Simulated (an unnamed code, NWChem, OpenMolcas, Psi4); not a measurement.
**Errors in the dipole moment**

6 molecules; the dipole moment in D, computed less measured. Shapes, held fixed at every level: PBE0-D4/def2-TZVP. No vibrational averaging. Dipoles are compared by magnitude; molecules under 1 D, whose direction can flip, are left out. Programs: unnamed code, NWChem 7.3.0, OpenMolcas 26.06, Psi4 1.11. A level may come from different programs for different species; with the same settings they agree closely. Measured values: NIST CCCBDB.

Levels: A = HF/def2-SVP; B = revPBE/6-311+G**; C = B3LYP/6-31G* (Cartesian functions); D = M06-2X/6-311+G**.

```tsv
molecule	measured	A	B	C	D
PF3 (phosphorus trifluoride)	1.03	+0.52	+0.12	-0.05	+0.46
SO2F2 (sulfuryl fluoride)	1.12	+0.01	-0.20	+0.06	-0.17
C2H2Cl2 (cis-1,2-Dichloroethene)	1.90	+0.26	-0.16	+0.06	+0.06
C3H3N (acrylonitrile)	3.87	+0.36	+0.04	-0.01	+0.18
C2H4F2 (1,1-difluoroethane)	2.27	+0.25	-0.02	-0.34	+0.21
C3H4O (cyclopropanone)	2.67	+0.51	+0.18	+0.06	+0.40
```

(1) Which level does best on this set, which worst, and which err to one side?

Answers

(1) 
```tsv
level	kind	mean error	mean absolute error	worst case
HF/def2-SVP	Hartree–Fock	+0.318	0.318	PF3
revPBE/6-311+G**	GGA	-0.007	0.120	SO2F2
B3LYP/6-31G* (Cartesian functions)	global hybrid	-0.037	0.097	C2H4F2
M06-2X/6-311+G**	global hybrid	+0.190	0.247	PF3
```

On this set B3LYP/6-31G* (Cartesian functions) has the smallest mean absolute error and HF/def2-SVP the largest. HF/def2-SVP is too high in 6 of 6; M06-2X/6-311+G** is too high in 5 of 6. The levels differ in basis as well as in method. The set is small.

The cleanest comparison is between revPBE and M06-2X, which share a basis: M06-2X gives the larger dipole in all six molecules. This probably reflects its large share of exact exchange, which holds electrons more tightly on the electronegative atoms, whereas a semilocal functional tends to spread the charge and soften bond polarity. Hartree–Fock fits the same picture, since it lacks the correlation that normally reduces the charge separation in polar bonds.

Sulfuryl fluoride breaks the pattern of clear overestimation, with a Hartree–Fock error of only +0.01 D. Its S–O and S–F bond moments partly oppose each other, so errors in the two can cancel, and the good value is no proof of a good density. The near-zero mean error of revPBE likewise comes from errors of opposite sign.

B3LYP's lead is uneven: it is close everywhere except 1,1-difluoroethane, at -0.34 D, where the lack of diffuse functions on fluorine may contribute. Its ranking therefore doesn't establish a better functional, as basis and functional errors may offset each other.

Cost: PBE0-D4/def2-TZVP vibrational analysis in the unnamed code (4 runs, 4 to 8 atoms), 10 to 87 s each on 2 to 4 threads. Some hosts were shared, and the unnamed code was a development build.
